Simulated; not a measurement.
# Al2O3 (Corundum): the gap under strain at three levels

Wanted: gap changes of Al2O3 (Corundum) under several strains (per length; ions relaxed at each).

Main program and level: unnamed code; a semilocal functional, HSE06 and G0W0, plane waves, PAW.

## 1. The structure

Symmetry: R-3c, No. 167, trigonal system. Conventional cell: a = 4.760 Å, b = 4.760 Å, c = 12.996 Å, α = 90.00°, β = 90.00°, γ = 120.00°. Nearest to Al lie 6 O at 1.85 to 1.97 Å. O has 4 Al at 1.85 to 1.97 Å nearest. Farther neighbours and most contacts between anions are not listed.

The start is a cell from the Crystallography Open Database.

## 2. Unstrained: relaxing the ions

Gaps follow bond lengths, so the structure is brought to rest first.

This step: DFT, PBE, plane waves, PAW; PAW set soft_1.

The input, input.yaml:

```yaml
crystal:
  lattice:
    - [2.38025, 1.3742379782, 4.3318666667]
    - [-2.38025, 1.3742379782, 4.3318666667]
    - [0.0, -2.7484759565, 4.3318666667]
  atoms:
    - { symbol: Al, position: [0.35216, 0.35216, 0.35216] }
    - { symbol: Al, position: [0.14784, 0.14784, 0.14784] }
    - { symbol: Al, position: [0.64784, 0.64784, 0.64784] }
    - { symbol: Al, position: [0.85216, 0.85216, 0.85216] }
    - { symbol: O, position: [0.55668, 0.94332, 0.25] }
    - { symbol: O, position: [0.25, 0.55668, 0.94332] }
    - { symbol: O, position: [0.94332, 0.25, 0.55668] }
    - { symbol: O, position: [0.44332, 0.05668, 0.75] }
    - { symbol: O, position: [0.75, 0.44332, 0.05668] }
    - { symbol: O, position: [0.05668, 0.75, 0.44332] }
kpoints:
  mp_grid: { grid: [6, 6, 6] }
hamiltonian:
  xc: pbe
  pseudopotentials: { kind: paw, paw: { folder: soft_1 } }
scf:
  occupations: { method: fermi_dirac, width: 0.02 }
relax:
  f_tol: 0.01
```

Command:

```sh
> dft run input.yaml --threads 3 --pin off --max-ram 92160MiB --backend cuda --events-out ev --progress --plain --runs-dir out --devices 1 --max-vram 13GiB
```

Numbers of over 12 decimals in the logs are rounded to 6 here.

The program printed:

```text
GPUs: using 1 of 1 available (devices: 1).
Engine: dft, x86_64-unknown-linux-gnu
Pseudopotentials: kind: paw
Pseudopotential: Al, paw, valence charge 3, recommended cutoff 420 eV (normal), soft_1/Al.paw
Pseudopotential: O, paw, valence charge 6, recommended cutoff 420 eV (normal), soft_1/O.paw
Functional definition: PBE
  parameter kappa = 0.804
  parameter beta = 0.066725
  exchange = pbe_x(kappa = kappa, mu = beta*pi^2/3)
  correlation = pbe_c(beta = beta)
device memory: the entry about to start is reckoned to put 1.4 GiB on a device that reports 53.5 GiB free (of which the cap on the GPU budget leaves the run 13.0 GiB)
GPU FFT provider: cuFFT
GPU libraries: cuBLAS 13.8.2, cuFFT 12.4.0, cuSOLVER 12.3.4
Crystal: 10 atoms, lattice volume = 85.018 Å³
Basis set: ecut = 420 eV, 1653 PW (Γ), exchange–correlation on 72×72×72 points (8 copies of the dense FFT grid, shifted against one another)
Bands: 34, of which v1, the nominal top of the filled ones, is band 24 counted from 1 (23 counted from 0)
Symmetry: 12 space group operations
Space group: R-3c (ITA 167), of the structure as read, at distance tolerance 4.4e-5 Å
k-points: 32 of 216
Non-local potential: Al, projectors of the file, l = 0: 2, l = 1: 2, l = 2: 1
Non-local potential: O, projectors of the file, l = 0: 2, l = 1: 2, l = 2: 1
PAW form: soft (Blöchl's): semilocal exchange-correlation on the pseudo side does not see the compensation charge
PAW one-centre angular grid: Al, 110 points (default); XC on 64 Gauss nodes
PAW one-centre angular grid: O, 110 points (default); XC on 64 Gauss nodes
Initial density: superposition of atomic densities (chi_scale 0.1, normalization cell, long waves kept (reshape's long-wave potential 0.00 eV rms))
Initial wavefunctions: pseudopotential atomic-orbital guess
GPU buffer pool allocated for 46656 grid points (all kernels)
GPU transforms: local potential and band sums: pruned to the plane-wave sphere, on 36×36×36
Functional: x = pbe(κ = 0.804, μ = 0.219515), c = pbe(β = 0.066725)
SCF iter   1: F=—  HF=-5573.283700 eV  |F-HF|=—  |Δ(HF+E_count)|=         —  Δρ=1.32e-1  dr2=1.37e1  ethr=3.10e-3  ⟨swp⟩=8.2  Hψ=5603  notcnv=0
preconditioner: auto → Resta (q_TF=auto, 2.480 Å⁻¹)  ε∞=3.3  [insulator: Δε(μ)=7.217 eV  Ē_g=18.499 eV  σ=0.020 eV  W_gap=1.00  n_scr=20 (ndim 8)  ℏωp=27.9 eV  f_vac=0.000  D(μ)=0.00/eV (n_scr^D=0)  ε∞_Penn≈3.3]
SCF iter   2: F=—  HF=-5569.692499 eV  |F-HF|=—  |Δ(HF+E_count)|=    3.59e0  Δρ=4.27e-2  dr2=7.82e-1  ethr=3.10e-3  ⟨swp⟩=3.1  Hψ=2453  notcnv=0  defer=128
SCF iter   3: F=—  HF=-5569.599306 eV  |F-HF|=—  |Δ(HF+E_count)|=   9.32e-2  Δρ=2.22e-2  dr2=2.24e-1  ethr=1.63e-3  ⟨swp⟩=2.0  Hψ=1085  notcnv=0  defer=128
SCF iter   4: F=—  HF=-5569.599393 eV  |F-HF|=—  |Δ(HF+E_count)|=   8.65e-5  Δρ=1.49e-3  dr2=1.21e-3  ethr=4.66e-4  ⟨swp⟩=3.1  Hψ=1857  notcnv=0  defer=128
SCF iter   5: F=—  HF=-5569.600853 eV  |F-HF|=—  |Δ(HF+E_count)|=   1.46e-3  Δρ=3.95e-4  dr2=1.17e-4  ethr=2.52e-6  ⟨swp⟩=2.3  Hψ=2010  notcnv=0  defer=128
SCF iter   6: F=—  HF=-5569.600909 eV  |F-HF|=—  |Δ(HF+E_count)|=   5.60e-5  Δρ=6.20e-5  dr2=4.24e-6  ethr=2.44e-7  ⟨swp⟩=2.3  Hψ=2048  notcnv=0  defer=128
SCF iter   7: F=-5569.600913 eV  HF=-5569.600913 eV  |F-HF|=5.21e-9  |Δ(HF+E_count)|=   3.53e-6  Δρ=1.39e-5  dr2=1.44e-7  ethr=5.21e-9  ⟨swp⟩=4.0  Hψ=3321  notcnv=0
SCF 1 converged in 7 iterations: F = -5569.600913 eV  dr2 = 1.44e-7
[...]
relax step   1: F+E_penalty+E_count = -5569.60091274 eV  Δ(F+E_penalty+E_count) = +0.000e0 eV  max|allowed force component| = 3.523e-2 eV/Å  Δτ_max = 0.0000 Å  (7 SCF iters, dr2 threshold 2.50e-6 eV, accepted)
[...]
relax step   2: F+E_penalty+E_count = -5569.60099720 eV  Δ(F+E_penalty+E_count) = -8.445e-5 eV  max|allowed force component| = 2.994e-2 eV/Å  Δτ_max = 0.0004 Å  (3 SCF iters, accepted)
[...]
relax step   3: F+E_penalty+E_count = -5569.60111812 eV  Δ(F+E_penalty+E_count) = -1.209e-4 eV  max|allowed force component| = 6.789e-3 eV/Å  Δτ_max = 0.0011 Å  (3 SCF iters, accepted)
SCF converged after 3 iterations
Free energy (F): -5569.601118 eV
Harris-Foulkes:  -5569.601118 eV  (|F-HF|=1.87e-8)
Internal energy: -5569.601118 eV  (E = F + TS)
E sigma→0 (E₀):  -5569.601118 eV
Fermi energy:    10.828446 eV
--- Per-component energies (eV) ---
  E_band       = 65.063532
  E_kinetic    = 1142.638098
  E_local      = -1962.688057  (includes V_loc(G=0)·N_el)
  E_nonlocal   = 351.494061
  E_hartree    = 747.289569
  E_xc         = -592.518518
  E_vxc        = -681.467349  (∫ρ·V_xc dr)
  E_paw        = -2858.396886  (= ΣΔE_a)
  E_vpaw       = -279.504254  (= ΣTr[D̂ρ^β])
  E_aug_tail   = 0.004748  (compensation charges beyond the density's cutoff)
  E_ewald      = -2397.424133
  E_smearing   = -0.000000  (= −TS)
  E_closure    = -0.000000  (closes the sum)
  Σ components = -5569.601118   (vs F -5569.601118, Δ=0.00e0)
--- Forces (eV/Å), atoms counted from 1 ---
  atom   1  Al    -0.00000000     0.00000000    -0.00678869
  atom   2  Al    -0.00000000    -0.00000000     0.00678869
  atom   3  Al     0.00000000    -0.00000000     0.00678869
  atom   4  Al     0.00000000     0.00000000    -0.00678869
  atom   5  O      0.00227219     0.00000000     0.00000000
  atom   6  O     -0.00113610     0.00196778     0.00000000
  atom   7  O     -0.00113610    -0.00196778    -0.00000000
  atom   8  O     -0.00227219     0.00000000    -0.00000000
  atom   9  O      0.00113610    -0.00196778    -0.00000000
  atom  10  O      0.00113610     0.00196778     0.00000000
  max |Σ_I F_I| component: 2.89e-18 eV/Å
--- Relaxed structure (3 steps of the walk, 3 accepted, 0 SCFs on fresh bases) ---
  F+E_penalty+E_count = -5569.60111812 eV   max|allowed force component| = 6.789e-3 eV/Å
  atoms:
    - { symbol: Al, position: [0.352057, 0.352057, 0.352057] }
    - { symbol: Al, position: [0.147943, 0.147943, 0.147943] }
    - { symbol: Al, position: [0.647943, 0.647943, 0.647943] }
    - { symbol: Al, position: [0.852057, 0.852057, 0.852057] }
    - { symbol: O, position: [0.556436, 0.943564, 0.25] }
    - { symbol: O, position: [0.250000, 0.556436, 0.943564] }
    - { symbol: O, position: [0.943564, 0.25, 0.556436] }
    - { symbol: O, position: [0.443564, 0.056436, 0.75] }
    - { symbol: O, position: [0.75, 0.443564, 0.056436] }
    - { symbol: O, position: [0.056436, 0.750000, 0.443564] }
```

It took 11 s on 1 × NVIDIA H100 80GB HBM3 (shared by 6 runs) with 3 threads of AMD EPYC 7R13 (Zen 3), shared host; peak memory 0.92 GiB; 4.4 s of CPU time.

Hardly anything moved in the relaxation; the energy changed by under 0.2 meV an atom.

## 3. Unstrained: PBE

The input, input.yaml:

```yaml
crystal:
  lattice:
    - [2.38025, 1.3742379782, 4.3318666667]
    - [-2.38025, 1.3742379782, 4.3318666667]
    - [0.0, -2.7484759565, 4.3318666667]
  atoms:
    - { symbol: Al, position: [0.3520565183, 0.3520565183, 0.3520565183] }
    - { symbol: Al, position: [0.1479434817, 0.1479434817, 0.1479434817] }
    - { symbol: Al, position: [0.6479434817, 0.6479434817, 0.6479434817] }
    - { symbol: Al, position: [0.8520565183, 0.8520565183, 0.8520565183] }
    - { symbol: O, position: [0.5564355158, 0.9435644842, 0.25] }
    - { symbol: O, position: [0.25, 0.5564355158, 0.9435644842] }
    - { symbol: O, position: [0.9435644842, 0.25, 0.5564355158] }
    - { symbol: O, position: [0.4435644842, 0.0564355158, 0.75] }
    - { symbol: O, position: [0.75, 0.4435644842, 0.0564355158] }
    - { symbol: O, position: [0.0564355158, 0.75, 0.4435644842] }
kpoints:
  mp_grid: { grid: [6, 6, 6] }
  band_path:
    path:
      - [0.0, 0.0, 0.0]
      - [0.5, 0.5, 0.5]
      - [0.76623952, 0.23376048, 0.5]
      - [0.5, -0.23376048, 0.23376048]
      - [0.5, 0.0, 0.0]
      - [0.36688024, -0.36688024, 0.0]
      - [0.63311976, 0.0, 0.36688024]
      - [0.5, 0.0, 0.5]
    npoints: 1
hamiltonian:
  xc: pbe
  pseudopotentials: { kind: paw, paw: { folder: soft_1 } }
scf:
  occupations: { method: fermi_dirac, width: 0.02 }
  n_extra_bands: 7
output:
  eigenvalues: true
  forces: true
  stress: true
```

The program printed:

```text
[...]
GPUs: using 1 of 1 available (devices: 1).
[...]
GPU FFT provider: cuFFT
GPU libraries: cuBLAS 13.8.2, cuFFT 12.4.0, cuSOLVER 12.3.4
Crystal: 10 atoms, lattice volume = 85.018 Å³
Basis set: ecut = 420 eV, 1653 PW (Γ), exchange–correlation on 72×72×72 points (8 copies of the dense FFT grid, shifted against one another)
Bands: 31, of which v1, the nominal top of the filled ones, is band 24 counted from 1 (23 counted from 0)
Symmetry: 12 space group operations
[...]
k-points: 32 of 216
[...]
GPU buffer pool allocated for 46656 grid points (all kernels)
[...]
SCF iter   1: F=—  HF=-5573.283768 eV  |F-HF|=—  |Δ(HF+E_count)|=         —  Δρ=1.32e-1  dr2=1.37e1  ethr=3.10e-3  ⟨swp⟩=9.3  Hψ=5304  notcnv=0
[...]
SCF iter   8: F=-5569.601118 eV  HF=-5569.601118 eV  |F-HF|=3.52e-10  |Δ(HF+E_count)|=   8.62e-8  Δρ=1.51e-6  dr2=1.76e-9  ethr=2.08e-10  ⟨swp⟩=13.2  Hψ=4935  notcnv=0
SCF 1 converged in 8 iterations: F = -5569.601118 eV  dr2 = 1.76e-9
[...]
NSCF: frozen V_eff on 8 k-points
SCF converged after 8 iterations
Free energy (F): -5569.601118 eV
[...]
Internal energy: -5569.601118 eV  (E = F + TS)
E sigma→0 (E₀):  -5569.601118 eV
Fermi energy:    10.828381 eV
[...]
--- Forces (eV/Å), atoms counted from 1 ---
  atom   1  Al    -0.00000000     0.00000000    -0.00676836
  atom   2  Al    -0.00000000    -0.00000000     0.00676836
  atom   3  Al     0.00000000    -0.00000000     0.00676836
  atom   4  Al     0.00000000     0.00000000    -0.00676836
  atom   5  O      0.00227430     0.00000000     0.00000000
  atom   6  O     -0.00113715     0.00196960     0.00000000
  atom   7  O     -0.00113715    -0.00196960    -0.00000000
  atom   8  O     -0.00227430     0.00000000     0.00000000
  atom   9  O      0.00113715    -0.00196960    -0.00000000
  atom  10  O      0.00113715     0.00196960     0.00000000
  max |Σ_I F_I| component: 2.60e-18 eV/Å
--- Stress (GPa, compression-positive) ---
        7.406655       0.000000       0.000000
        0.000000       7.406655       0.000000
        0.000000       0.000000       6.867263
  P = ⅓ Tr σ = 7.2269 GPa (72.269 kbar)
--- Band table (eV; the first three rows and the last of 32) ---
  k-point 0: bands = [... 20 lower, 7.2114, 7.6658, 7.6658, 7.7048, 13.9308, 16.8719, 18.4806, 19.2581, ... 3 higher]
  k-point 1: bands = [... 20 lower, 7.0224, 7.3609, 7.6258, 7.6551, 14.5602, 17.3775, 18.0466, 18.9343, ... 3 higher]
  k-point 2: bands = [... 20 lower, 6.8630, 7.1585, 7.4780, 7.5207, 15.8733, 17.5382, 17.8834, 18.2423, ... 3 higher]
  k-point 31: bands = [... 20 lower, 7.3287, 7.3287, 7.3287, 7.3287, 16.3911, 16.3911, 18.8355, 18.8355, ... 3 higher]
```

Run time: 9.9 s. Hardware: 1 × NVIDIA H100 80GB HBM3 (shared by 6 runs) with 3 threads; peak memory 0.93 GiB.

This step gave:

```yaml
pressure: 7.227 GPa
gap: 6.226 eV
valence_top_at: Γ
conduction_bottom_at: Γ
least_direct_gap: 6.226 eV
```

The gap is direct, at Γ. The pressure of 7 GPa says that this functional would expand the cell; it is kept.

## 4. Unstrained: G0W0

G0W0 replaces the xc potential by the self-energy, built once from these orbitals. Only a window of levels is corrected, while the sums run over the empty bands that the input names. This step takes PAW set soft_1 files.

This step: G0W0 on PBE, plane waves, PAW; PAW set soft_1.

input.yaml, the sections that differ from step 3:

```yaml
kpoints:
  mp_grid: { grid: [4, 4, 4] }
scf:
  occupations: { method: fixed }
gw:
  n_empty_bands: 319
  ecut_chi: 140
  qp_bands: [v3, c3]
  qp_kpoints: band_edges
  screening: { model: contour_deformation }
# crystal, hamiltonian: as in step 3
# output: removed
```

The program printed:

```text
GPUs: using 1 of 1 available (devices: 1).
[...]
GPU FFT provider: cuFFT
GPU libraries: cuBLAS 13.8.2, cuFFT 12.4.0, cuSOLVER 12.3.4
Crystal: 10 atoms, lattice volume = 85.018 Å³
Basis set: ecut = 420 eV, 1653 PW (Γ)
Bands: 34, of which v1, the nominal top of the filled ones, is band 24 counted from 1 (23 counted from 0)
Symmetry: 12 space group operations
[...]
k-points: 13 of 64
[...]
GPU buffer pool allocated for 46656 grid points (all kernels)
[...]
SCF iter   1: F=—  HF=-5573.283506 eV  |F-HF|=—  |Δ(HF+E_count)|=         —  Δρ=1.32e-1  dr2=1.37e1  ethr=3.10e-3  ⟨swp⟩=5.0  Hψ=1665  notcnv=0  defer=89
[...]
SCF iter   7: F=-5569.601129 eV  HF=-5569.601129 eV  |F-HF|=1.86e-8  |Δ(HF+E_count)|=   2.25e-6  Δρ=5.72e-6  dr2=1.85e-8  ethr=2.08e-10  ⟨swp⟩=10.6  Hψ=2417  notcnv=0
SCF 1 converged in 7 iterations: F = -5569.601129 eV  dr2 = 1.85e-8
[...]
G₀W₀ screening: q 1/13
[... further progress lines ...]
[...]
SCF converged after 7 iterations
Free energy (F): -5569.601129 eV
[...]
Internal energy: -5569.601129 eV  (E = F + TS)
E sigma→0 (E₀):  -5569.601129 eV
Fermi energy:    7.704901 eV
[...]
--- Band table (eV; the first three rows and the last of 13) ---
  k-point 0: bands = [... 20 lower, 7.2115, 7.6659, 7.6659, 7.7049, 13.9308, 16.8719, 18.4807, 19.2582, ... 6 higher]
  k-point 1: bands = [... 20 lower, 6.9423, 7.2592, 7.5558, 7.5939, 15.1840, 17.7857, 17.8634, 18.5091, ... 6 higher]
  k-point 2: bands = [... 20 lower, 6.8020, 6.8020, 7.4344, 7.4344, 17.1807, 17.1807, 17.3761, 17.3761, ... 6 higher]
  k-point 12: bands = [... 20 lower, 7.3288, 7.3288, 7.3288, 7.3288, 16.3912, 16.3912, 18.8355, 18.8355, ... 6 higher]
--- G₀W₀: contour deformation, 5 samples at zero and on the imaginary axis and 2 off it, 64 q-points, 319 empty bands' worth ---
  eigenvalues of the whole cell's RPA ε∞ on this k-mesh (on a slab, of 1 + 4πα/V) = 3.0615, 3.0911, 3.0911; static W/v taken at q = 0 is 0.324490
  bands read: the sum over 343 bands ends inside a degenerate multiplet in 4 slots, whose members it reads at an even weight; the widest, k=2: bands 343 to 344 (counted from 1) at 1/2 each
  gw.qp_kpoints: band_edges: 11 of 13 stored k-points solved, in 1 pass; an edge of the gap read off the rows below is read off those points alone
    valence top: of the k-points left out ik 10 came nearest to being solved in a further pass, in band 24 (counted from 1, as in the quasiparticle table): it holds the edge there only if its correction is more favourable than any solved in that band by at least 0.505 eV; those differ by 0.115 eV
    conduction bottom: of the k-points left out ik 10 came nearest to being solved in a further pass, in band 25 (counted from 1, as in the quasiparticle table): it holds the edge there only if its correction is more favourable than any solved in that band by at least 2.654 eV; those differ by 0.396 eV
    ik  band        ε_KS         Σx   Σc(E_QP)       V_xc       Z   E_QP_lin       E_QP  E_QP is
     0    22      7.6659   -26.9926     4.2575   -21.3959  0.8077     6.3148     6.3267  root
     0    23      7.6659   -26.9926     4.2575   -21.3959  0.8077     6.3148     6.3267  root
     0    24      7.7049   -26.9153     4.2035   -21.3885  0.8084     6.3700     6.3815  root
     0    25     13.9308   -11.3918    -3.9174   -16.6415  0.8507    15.2709    15.2631  root
     0    26     16.8719    -7.9262    -4.3595   -13.5448  0.8557    18.1393    18.1312  root
     0    27     18.4807   -10.0730    -4.5911   -16.4531  0.8460    20.2881    20.2697  root
     1    22      7.2592   -26.5367     4.3886   -20.7101  0.8052     5.8065     5.8212  root
     1    23      7.5558   -26.8161     4.3103   -21.1286  0.8068     6.1656     6.1785  root
[...]
12    24      7.3288   -26.7504     4.3477   -20.9927  0.8063     5.9051     5.9189  root
    12    25     16.3912   -10.5478    -4.2350   -16.2431  0.8443    17.8626    17.8514  root
    12    26     16.3912   -10.5478    -4.2350   -16.2431  0.8443    17.8626    17.8514  root
    12    27     18.8355    -7.1213    -4.5580   -13.0328  0.8562    20.1993    20.1890  root
```

Elapsed: 31 s, on 1 × NVIDIA H100 80GB HBM3 (shared by 6 runs) with 3 threads; peak memory 1.4 GiB; 31 s of CPU time.

This step gave:

```
bands summed                                 : 343
RPA ε∞ on this mesh (eigenvalues)            : 3.062, 3.091, 3.091
plane waves in the screening matrix          : 321
q-points in the mesh                         : 64
G0W0 gap on the mesh                         : 8.882 eV
k of the valence top                         : 0, 0, 0
k of the conduction bottom                   : 0, 0, 0
starting gap on the mesh                     : 6.226 eV
Z at the valence top                         : 0.8084
Z at the conduction bottom                   : 0.8507
least direct G0W0 gap on the computed points : 8.882 eV
```

The gap on the mesh goes from 6.23 eV to 8.88 eV, a correction of +2.66 eV. Between the two edge states, bare exchange in place of the xc potential would open the gap by 10.78 eV, and correlation takes back 8.12 eV.

(Part 1 of 4 ends here.)

[Paths, hosts, dates, memory and timing lines, banners, echoed tables and standing remarks are left out of the program output.]

[Logs are printed without paths, hosts, clocks, repeated set-up lines and the standing remarks that a program may print on its own settings, such as how far it seeks lower states.]

[Runs of the session that timed out or met a known fault of the program may be left out.]

[Cells called generated may have been cut or substituted from an entry of the Crystallography Open Database or the Materials Project.]

[Hosts, paths, dates, database ids (printed as entryN), source tags and the programs' standing remarks are cut or masked in the printed files.]
